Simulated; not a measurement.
A relaxed cell of Mg5Se2 is given with its symmetry left out. The cell was found from a proposed guess, not taken from experiment.

The calculation used DFT PBE, scalar-relativistic, plane waves, PAW. Cutoff 420 eV, Γ-centred mesh, Gaussian smearing, no spin polarisation.

```
Mg Se
1.0
    -1.81264    1.81264   11.70731
     1.81264   -1.81264   11.70731
     1.81264    1.81264  -11.70731
Mg Se
5 2
Direct
  0.42591 0.42591 0.00000
  0.71054 0.71054 0.00000
  0.28946 0.28946 0.00000
  0.57409 0.57409 0.00000
  0.00000 0.00000 0.00000
  0.87736 0.87736 0.00000
  0.12264 0.12264 0.00000
```

Energies over the elements count from the elements' standard structures at the same level, with no fitted energy shifts.

(1) What space group does it have?

(2) How far does it lie from the elements in energy?

(3) Is it a metal?

Results:

(1) I4/mmm (No. 139). Conventional cell: a = 3.625 Å, c = 23.415 Å. Around Mg on a site of symmetry 4mm lie 4 Se at 2.80 Å, 5 Mg at 3.10–3.19 Å and 5 Mg at 3.47–3.63 Å; around Mg on a second site of symmetry 4mm lie 5 Mg at 3.16–3.19 Å, 4 Se at 3.29 Å, 4 Mg at 3.63 Å and 1 Se at 3.91 Å; around Mg on a site of symmetry 4/mmm lie 2 Se at 2.87 Å, 8 Mg at 3.10 Å and 4 Mg at 3.63 Å; Se is surrounded by 5 Mg at 2.80–2.87 Å, 4 Mg at 3.29 Å, 4 Se at 3.63 Å and 1 Mg at 3.91 Å.

(2) −0.41 eV/atom.

(3) Yes, bands cross the Fermi level on the 12×12×12 mesh.

The last run used a 12×12×12 mesh for its 7-atom cell and Gaussian smearing of 0.10 eV. The reference form of Se is held partly by dispersion forces, which this level lacks. A structure relaxed within its symmetry needn't be a true minimum. Another cell of the same search, in R-3m, lies 141 meV/atom lower, so this cell isn't the stable form at this level.

Cost: 3 of the runs behind this (PBE cell relaxation; inputs of 7 atoms) took 55 s to 4.2 min of wall time each, on one thread of Intel Xeon 6975P-C (Granite Rapids). Launch command: `dft run input.yaml --threads 1 --pin off --max-ram 2560MiB --backend cpu --events-out ev --progress --plain --runs-dir out`. The hosts were shared, so the times are rough. The program was a development build.
